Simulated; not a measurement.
## Harmonic thermodynamics of HfZrTe4

Method: DFT PBE, scalar-relativistic, plane waves, PAW. Settings: 420 eV plane-wave cutoff, Γ-centred 6×10×6 mesh, Fermi-Dirac smearing of 0.15 eV. No spin polarisation. Phonons by linear response, acoustic sum rule imposed.

Equilibrium structure at this level:
```
CELL_PARAMETERS angstrom
6.87417 0.00000 -0.00128
0.00000 3.96395 0.00000
-0.00145 0.00000 7.11321
ATOMIC_POSITIONS crystal
Zr 0.50000 0.50000 0.00000
Hf 0.00000 0.00000 0.00000
Te 0.16466 0.50000 0.74861
Te 0.66886 0.00000 0.74743
Te 0.83534 0.50000 0.25139
Te 0.33114 0.00000 0.25257
```

The structure comes from a generated guess, relaxed at this level; another structure or a mixture of phases may lie lower. In a metal, frequencies and elastic constants depend on the k mesh and the smearing, soft modes and shear constants most. Some empty bands missed the eigensolver's threshold. Spin–orbit coupling is left out, which matters for heavy elements. The q mesh is coarse, so values between its points are rough. No dispersion correction is applied, so modes and constants that involve weak contacts between layers, chains or molecules come out too soft.

Force constants from linear response on a 1×2×1 q mesh, interpolated to a fine mesh.

Phonon density of states, in bins of 5 cm⁻¹:
(bin centre (cm⁻¹), share of modes (%)): (2.5, 0.0), (7.5, 0.0), (12.5, 0.1), (17.5, 0.3), (22.5, 0.4), (27.5, 0.5), (32.5, 0.7), (37.5, 1.1), (42.5, 1.6), (47.5, 2.1), (52.5, 3.1), (57.5, 4.0), (62.5, 4.2), (67.5, 2.6), (72.5, 3.4), (77.5, 4.2), (82.5, 4.3), (87.5, 4.1), (92.5, 2.4), (97.5, 3.2), (102.5, 5.8), (107.5, 6.3), (112.5, 6.6), (117.5, 4.5), (122.5, 3.7), (127.5, 2.5), (132.5, 3.4), (137.5, 1.9), (142.5, 3.2), (147.5, 3.6), (152.5, 2.0), (157.5, 1.7), (162.5, 1.1), (167.5, 1.4), (172.5, 2.1), (177.5, 3.5), (182.5, 1.5), (187.5, 1.5), (192.5, 0.9), (197.5, 0.4), (202.5, 0.0)

Q: Give the zero-point energy per atom.

A: 19.9 meV.

Q: How large are the vibrational entropy and heat capacity at 300 K?

A: S = 5.29 k_B and C_V = 2.93 k_B per atom, 98 % of the Dulong–Petit value.

Q: Tabulate them against temperature.

A:
```csv
T (K),F_vib (meV/atom),S (k_B/atom),C_V (k_B/atom)
100,11.8,2.27,2.44
200,-16.5,4.12,2.84
300,-57.4,5.29,2.93
400,-106.8,6.14,2.96
500,-162.7,6.80,2.97
600,-223.7,7.34,2.98
700,-289.0,7.80,2.99
800,-358.0,8.20,2.99
900,-430.3,8.56,2.99
1000,-505.4,8.87,2.99
```

Time and hardware: the PBE phonon run behind this needed 21 min of wall time on 4 threads of Arm Neoverse V2, with a peak memory of 4 GiB. Command: `dft run input.yaml --threads 4 --pin off --max-ram 8192MiB --backend cpu --events-out ev --progress --plain --runs-dir out`. The host was shared, and the program was a development build.
